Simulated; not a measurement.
The calculation used DFT PBE, scalar-relativistic, plane waves, PAW. Settings: cutoff 420 eV, Γ-centred meshes spaced at most about 0.3 Å⁻¹, and about 0.25 Å⁻¹ or finer for metals (2π included), Gaussian smearing. Spin is collinear.

All energies are static (0 K, no zero-point motion).

Two forms of Cr₄GeS₂ were relaxed alike.

A. (opposed, unequal moments (Cr +3.1, Cr -0.9 μB) on the magnetic atoms, averaged by element; signs in the order of the file + + 0 − − 0 0)

```xyz
7
Lattice="3.5505 0.0000 0.0000 0.0000 3.5505 0.0000 0.0000 0.0000 8.3476" Properties=species:S:1:pos:R:3 pbc="T T T"
Cr    1.7753    1.7753    2.1384
Cr    1.7753    1.7753    6.2092
Ge    0.0000    0.0000    4.1738
Cr    1.7753    0.0000    0.0000
Cr    0.0000    1.7753    0.0000
S     0.0000    0.0000    6.7900
S     0.0000    0.0000    1.5576
```

B. (opposed, unequal moments (Cr +1.4, Cr -2.1 μB) on the magnetic atoms, averaged by element; signs in the order of the file + + + 0 − 0 0)

```xyz
7
Lattice="3.4159 0.0000 0.0000 0.0000 3.4159 0.0000 0.0000 0.0000 9.0434" Properties=species:S:1:pos:R:3 pbc="T T T"
Cr    1.7079    0.0000    0.0151
Cr    0.0000    1.7079    0.0151
Cr    1.7079    1.7079    2.5525
Ge    0.0000    0.0000    4.1403
Cr    1.7079    1.7079    7.1352
S     0.0000    0.0000    7.1467
S     0.0000    0.0000    1.6037
```

Question: Which would you expect to be lower, and how large is the difference?

Answer: B is lower, by 8 meV/atom. A has space group P4/mmm (No. 123), 15.0 Å³/atom and no gap on its mesh; B has space group P4mm (No. 99), 15.1 Å³/atom and no gap. Counting Ge or S atoms around Cr (for each partner element, those within 1.25 times its shortest distance or 1.15 times the sum of covalent radii, where it is the nearest in units of that sum or under 1.3; a plus sign parts groups by distance over the sum of covalent radii; a slash parts the counts of unlike sites), A has Cr 4/4+4 and B has Cr 4/8. Even the lower one lies +0.19 eV/atom against the reference forms of the elements (uncorrected), so neither is stable at this level. In A, Cr on a site of symmetry 4mm is surrounded by 4 S at 2.58 Å, 4 Cr at 2.78 Å and 4 Ge at 3.23 Å; Ge is surrounded by 2 S at 2.62 Å; around S lie 4 Cr at 2.36 Å, 4 Cr at 2.58 Å and 1 Ge at 2.62 Å; 1 more site not described. In B, around Cr on a site of symmetry 2mm lie 2 S at 2.33 Å, 4 Cr at 2.42 Å, 2 S at 2.56 Å, 2 Cr at 2.57 Å and 2 Cr at 3.06 Å; around Ge lie 1 S at 2.54 Å and 4 Cr at 2.89 Å; S on its first site has 4 Cr at 2.42 Å and 4 Cr at 2.56 Å; 3 more sites not described. Both come from invented guesses. The lowest form computed isn't among them: it has space group Amm2 (No. 38), 14.6 Å³/atom and lies 162 meV/atom below the best shown. The two hold different spin states, and a Hubbard U can change their order.

For metals, differences of a few meV/atom aren't resolved. No Hubbard U is applied to the 3d shell of Cr. Another magnetic order may lie lower. Cells relaxed within their symmetry can be saddle points. Some types were kept out of the candidates beforehand, so the set may lack a known form.
